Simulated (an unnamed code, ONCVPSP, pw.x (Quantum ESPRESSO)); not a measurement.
**Equation-of-state test of one ONCV potential (O)**

```
Element                 : oxygen
Generator               : ONCVPSP 4.0.1.1 (patched build)
Type                    : optimised norm-conserving Vanderbilt (ONCV)
Functional              : PBE
Relativity              : scalar-relativistic
Frozen core             : [He]
Valence charge          : 6
Reference configuration : 2s2 2p4
Partial waves           : 2s: rc 0.65 bohr, ncon 3, nbas 6, qcut 10.2 1/bohr, local; 2p: rc 1.40 bohr, ncon 5, nbas 8, qcut 9.1 1/bohr, 2 projectors, debl 2.4 Ha
Local potential         : the s channel
Core correction         : Teter function fitted to the true core (icmod 2), fcfact 0.65
```

Atomic tests: cutoffs needed: 42 Ha and 55 Ha (the cutoffs (Ha) at which the residual kinetic energy of the hardest occupied pseudo-wave falls to 1 and 0.1 mHa per electron); ghost test: no bound ghost flagged; no localised positive-energy state flagged; largest excitation error: +514 meV (all-electron minus pseudo) for 2s2 2p1, out of 4 test configurations.

Crystal test: fcc O in pw.x 7.5, no spin, 18³ k-points, Fermi–Dirac smearing 0.01 Ry, cutoffs 130/520 Ry. The reference is all-electron LAPW (unnamed code) with the same functional, mesh and smearing; V0 and B0 come from Birch–Murnaghan fits to the pressures at five volumes. Errors are pseudo minus all-electron; Δ is the rms difference of the E(V) curves that follow from these fits, minima aligned, over ±6 % about the mean V0. Mesh and smearing are coarse, so the numbers serve the comparison and aren't converged zero-temperature values; the lattice is a test structure that the element need not adopt. Spin polarisation is left out.

All-electron: a0 = 3.181 Å (V0 = 8.05 Å³/atom), B0 = 135.7 GPa.

Problem. How far does the potential miss the all-electron equation of state?

Solution. mean pressure error (GPa): +0.18; a0 (Å): 3.183; a0 error (%): +0.04; B0 error (%): -0.2; Δ (meV/atom): 0.3.

```
V (Å³/atom)  P all-electron (GPa)  P pseudo (GPa)
      7.639                  8.07            8.28
      7.840                  3.82            4.01
      8.041                  0.14            0.32
      8.242                 -3.03           -2.87
      8.443                 -5.77           -5.62
```

Problem. At the middle volume, how do free energy and pressure move when the wave cutoff is lowered (ecutrho kept at four times it)?

Solution.

```json
{"cutoff (Ry)": "58", "shift of F (meV/atom)": "+506.3", "shift of P (GPa)": "-28.86"}
{"cutoff (Ry)": "78", "shift of F (meV/atom)": "+70.8", "shift of P (GPa)": "-5.78"}
{"cutoff (Ry)": "104", "shift of F (meV/atom)": "+4.2", "shift of P (GPa)": "-0.87"}
```

Input at the middle volume:

```
&control
  calculation='scf', prefix='x', pseudo_dir='./', outdir='./tmp', tstress=.true., disk_io='none'
/
&system
  ibrav=0, nat=1, ntyp=1, ecutwfc=130, ecutrho=520, nbnd=10,
  occupations='smearing', smearing='fd', degauss=0.01
/
&electrons
  conv_thr=1e-09, mixing_beta=0.4, electron_maxstep=70
/
ATOMIC_SPECIES
O 1.0 O.UPF
CELL_PARAMETERS angstrom
  0.00000000 1.59010824 1.59010824
  1.59010824 0.00000000 1.59010824
  1.59010824 1.59010824 0.00000000
ATOMIC_POSITIONS crystal
O 0.0000 0.0000 0.0000
K_POINTS automatic
18 18 18 0 0 0
```

```bash
pw.x < O.scf.in > O.scf.out
```

Lines of the output:

```
Message from routine setup:
     using ibrav=0 with symmetry is DISCOURAGED, use correct ibrav instead
     lattice parameter (alat)  =       4.2495  a.u.
     unit-cell volume          =      54.2634 (a.u.)^3
     number of electrons       =         6.00
     number of Kohn-Sham states=           10
     kinetic-energy cutoff     =     130.0000  Ry
     charge density cutoff     =     520.0000  Ry
     scf convergence threshold =      1.0E-09
     Exchange-correlation= PBE
     number of k points=   195  Fermi-Dirac smearing, width (Ry)=  0.0100
     iteration #  1     ecut=   130.00 Ry     beta= 0.40
     total energy              =     -33.47584873 Ry
     estimated scf accuracy    <       0.00023555 Ry
     iteration #  2     ecut=   130.00 Ry     beta= 0.40
     total energy              =     -33.47587106 Ry
     estimated scf accuracy    <       0.00002996 Ry
     iteration #  3     ecut=   130.00 Ry     beta= 0.40
     total energy              =     -33.47588024 Ry
     estimated scf accuracy    <       0.00000169 Ry
     iteration #  4     ecut=   130.00 Ry     beta= 0.40
     total energy              =     -33.47588060 Ry
     estimated scf accuracy    <       0.00000002 Ry
     iteration #  5     ecut=   130.00 Ry     beta= 0.40
     total energy              =     -33.47588061 Ry
     estimated scf accuracy    <          1.9E-09 Ry
     iteration #  6     ecut=   130.00 Ry     beta= 0.40
     the Fermi energy is     4.7915 ev
!    total energy              =     -33.47588061 Ry
     estimated scf accuracy    <          4.7E-12 Ry
     smearing contrib. (-TS)   =      -0.00557732 Ry
     The total energy is F=E-TS. E is the sum of the following terms:
     one-electron contribution =      -2.31848078 Ry
     hartree contribution      =       4.93334754 Ry
     xc contribution           =      -8.62057340 Ry
     ewald contribution        =     -27.46459665 Ry
     convergence has been achieved in   6 iterations
          total   stress  (Ry/bohr**3)                   (kbar)     P=        3.22
     Message from routine punch:
     Nothing written, as per user request (disk_io='none')
```

The run at the middle volume (195 k-points, 6 iterations) took about 20 s on one core of a shared host (AMD EPYC 7R43 64-Core Processor, 256 threads, 1004 GiB, load 64).
